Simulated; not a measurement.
# Calculated with an electronic-structure code: YRh, relaxation

input.yaml:

```yaml
crystal:
  lattice:
    - [0.0, 2.729728, 2.729728]
    - [2.729728, 0.0, 2.729728]
    - [2.729728, 2.729728, 0.0]
  atoms:
    - { symbol: "Y", position: [0.5, 0.5, 0.5] }
    - { symbol: Rh, position: [0.0, 0.0, 0.0] }
  symmetry: { tolerance: 0.0003 }
kpoints:
  mp_grid: { grid: [11, 11, 11], shift: [0, 0, 0] }
magnetization:
  spin_polarized: false
scf:
  occupations: { method: fermi_dirac }
  lower_state_search: "off"
hamiltonian:
  pseudopotentials: { kind: paw }
  xc: pbe
basis:
  ecutwfc: 420
  fft_grid_basis: typed
relax:
  max_steps: 80
  cell: { p_target: 20.0 }
output:
  forces: true
  stress: true
  eigenvalues: true
  bader: true
  populations: true
  elf: true
  write_potential: true
  volumetric_format: npy
  dos:
    e_range: [-12, 8]
    de: 0.05
    projected: { site_lists: { Rh: [Rh], "Y": ["Y"] } }
  write_density: true
checkpoint:
  read: saved_state
```

The command:

```bash
dft run input.yaml --threads 2 --pin off --max-ram 3584MiB --backend cpu --events-out ev --progress --plain --runs-dir out
```

Origin of the cell: a known structure type with other elements, at an estimated volume, so it need not be a known compound.

The smearing width isn't typed, so it takes its default of 0.1 eV.

The saved state is a converged single point of the same cell.

Excerpt of the output:

```
Pseudopotentials: kind: paw
Pseudopotential: Y, paw, valence charge 11, recommended cutoff 420 eV (normal), Y.paw
Pseudopotential: Rh, paw, valence charge 17, recommended cutoff 420 eV (normal), Rh.paw
Functional definition: PBE
  exchange = pbe_x(kappa = kappa, mu = beta*pi^2/3)
  correlation = pbe_c(beta = beta)
Crystal: 2 atoms, lattice volume = 40.681 Å³
Basis set: ecut = 420 eV, 821 PW (Γ), exchange–correlation on 54×54×54 points (8 copies of the dense FFT grid, shifted against one another)
Bands: 18, of which v1, the nominal top of the filled ones, is band 14 counted from 1 (13 counted from 0)
Symmetry: 48 space group operations
Space group: Fm-3m (ITA 225), of the structure as read, at distance tolerance 1.0e-3 Å
[… 6 lines left out …]
Initial density: read from a saved state, or passed on in memory by an earlier SCF of this step, an earlier step, the calling program or the single point that the run made first
Functional: x = pbe(κ = 0.804, μ = 0.219515), c = pbe(β = 0.066725)
SCF iter   1: F=—  HF=-10252.504033 eV  Δρ=1.86e-3  dr2=1.68e-3
SCF iter   2: F=—  HF=-10252.503882 eV  Δρ=5.41e-4  dr2=6.63e-5
SCF iter   3: F=—  HF=-10252.503899 eV  Δρ=2.12e-4  dr2=1.02e-5
SCF iter   4: F=-10252.503904 eV  HF=-10252.503904 eV  Δρ=2.79e-5  dr2=7.52e-8
SCF iter   5: F=-10252.503904 eV  HF=-10252.503904 eV  Δρ=4.35e-6  dr2=2.16e-9
SCF iter   6: F=-10252.503904 eV  HF=-10252.503904 eV  Δρ=1.03e-6  dr2=2.44e-10
relax step   1: F+E_penalty+E_count = -10252.503904 eV  Δ(F+E_penalty+E_count) = +0.000e0 eV  max|allowed force component| = 0.0 eV/Å  Δτ_max = 0.0000 Å  P = +10.181 GPa  Ω = 40.681 Å³  (6 SC […]
relax step   2: F+E_penalty+E_count = -10251.753892 eV  Δ(F+E_penalty+E_count) = +7.500e-1 eV  max|allowed force component| = 0.0 eV/Å  Δτ_max = 0.0000 Å  P = +35.186 GPa  Ω = 35.016 Å³  ener […]
relax step   3: F+E_penalty+E_count = -10252.287529 eV  Δ(F+E_penalty+E_count) = +2.164e-1 eV  max|allowed force component| = 0.0 eV/Å  Δτ_max = 0.0000 Å  P = +18.840 GPa  Ω = 38.251 Å³  ener […]
relax step   4: F+E_penalty+E_count = -10252.255456 eV  Δ(F+E_penalty+E_count) = +3.207e-2 eV  max|allowed force component| = 0.0 eV/Å  Δτ_max = 0.0000 Å  P = +19.949 GPa  Ω = 37.986 Å³  ener […]
relax step   5: F+E_penalty+E_count = -10252.253999 eV  Δ(F+E_penalty+E_count) = +1.457e-3 eV  max|allowed force component| = 0.0 eV/Å  Δτ_max = 0.0000 Å  P = +19.999 GPa  Ω = 37.974 Å³  ener […]
relax step   6: F+E_penalty+E_count = -10252.253331 eV  Δ(F+E_penalty+E_count) = +6.681e-4 eV  max|allowed force component| = 0.0 eV/Å  Δτ_max = 0.0000 Å  P = +20.013 GPa  Ω = 37.974 Å³  stress off target by 1.31e-2 GPa […]
SCF 6 converged in 6 iterations: F = -10252.253331 eV  dr2 = 1.27e-13
basis re-selected at this cell: Δ(F+E_penalty+E_count) = +6.681e-4 eV, ΔP = +0.014 GPa vs the last step (what re-selecting the basis moved, of the pressure what is left beyond the Pulay corre […]
SCF converged after 6 iterations
Free energy (F): -10252.253331 eV
Harris-Foulkes:  -10252.253331 eV  (|F-HF|=0.00e0)
Internal energy: -10252.241495 eV  (E = F + TS)
E sigma→0 (E₀):  -10252.247413 eV
Entropy (-TS):   -0.011836 eV (-5.918 meV/atom)
Fermi energy:    16.087759 eV
--- Per-component energies (eV) ---
  E_band       = -218.968785
  E_kinetic    = 891.907708
  E_local      = -2599.323615  (includes V_loc(G=0)·N_el)
  E_nonlocal   = 411.819569
  E_hartree    = 944.654915
  E_xc         = -398.897099
  E_vxc        = -482.551841  (∫ρ·V_xc dr)
  E_paw        = -6415.858734  (= ΣΔE_a)
  E_vpaw       = -330.131314  (= ΣTr[D̂ρ^β])
  E_aug_tail   = 0.000880  (compensation charges beyond the density's cutoff)
  E_ewald      = -3086.545119
  E_smearing   = -0.011836  (= −TS)
  Σ components = -10252.253331   (vs F -10252.253331, Δ=0.00e0)
--- Forces (eV/Å), atoms counted from 1 ---
  atom   1  Y      0.000000    -0.000000     0.000000
  atom   2  Rh    -0.000000     0.000000    -0.000000
  max |Σ_I F_I| component: 0.0 eV/Å
--- Stress (GPa, compression-positive) ---
       20.013112      -0.000000      -0.000000
       -0.000000      20.013112       0.000000
       -0.000000       0.000000      20.013112
  P = ⅓ Tr σ = 20.0131 GPa (200.131 kbar)
--- Relaxed structure (5 steps of the walk, 4 accepted, 1 SCFs on fresh bases) ---
  F+E_penalty+E_count = -10252.253331 eV   max|allowed force component| = 0.0 eV/Å   (the final SCF, on the basis selected at the relaxed cell)
  cell:  # Å, volume = 37.9741 Å³
    - [0.0, 2.667795, 2.667795]
    - [2.667795, 0.0, 2.667795]
    - [2.667795, 2.667795, 0.0]
  atoms:
    - { symbol: Y, position: [0.5, 0.5, 0.5] }
    - { symbol: Rh, position: [0.0, 0.0, 0.0] }
--- Löwdin populations: 2 sites ---
  site symbol       q [e]
     0      Y     10.7621
     1     Rh     17.1778
  spilling = 0.002145 (of n_electrons = 28.000000)
--- Bader charges: 2 sites ---
  site symbol  charge [e]  shift [e]
     0      Y      1.4151     0.0001
     1     Rh     -1.4151     0.0001
  estimated error of the sums over rays = 7.0e-4 e
```

Before:

Space group Fm-3m (No. 225); the run's cell has a = 3.860 Å, b = 3.860 Å, c = 3.860 Å, α = 60.00°, β = 60.00°, γ = 60.00°. Shortest distances: Rh–Y 2.73 Å.

After:

Space group Fm-3m (No. 225); the run's cell has a = 3.773 Å, b = 3.773 Å, c = 3.773 Å, α = 60.00°, β = 60.00°, γ = 60.00°. Shortest distances: Rh–Y 2.67 Å.

```yaml
Enthalpy_lowered_by: 43.6 meV/atom
Volume_change: -6.65 %
Final_pressure: 20.01 GPa
Relaxation_steps_listed: 6
Gap_on_the_mesh: 0.41 eV
```

Caveats: the relaxation held the start's symmetry, so the end may be a saddle point.

Time: 11 s on 2 threads of Arm Neoverse V2, on a shared host, peak memory 0.35 GiB, from a saved density.
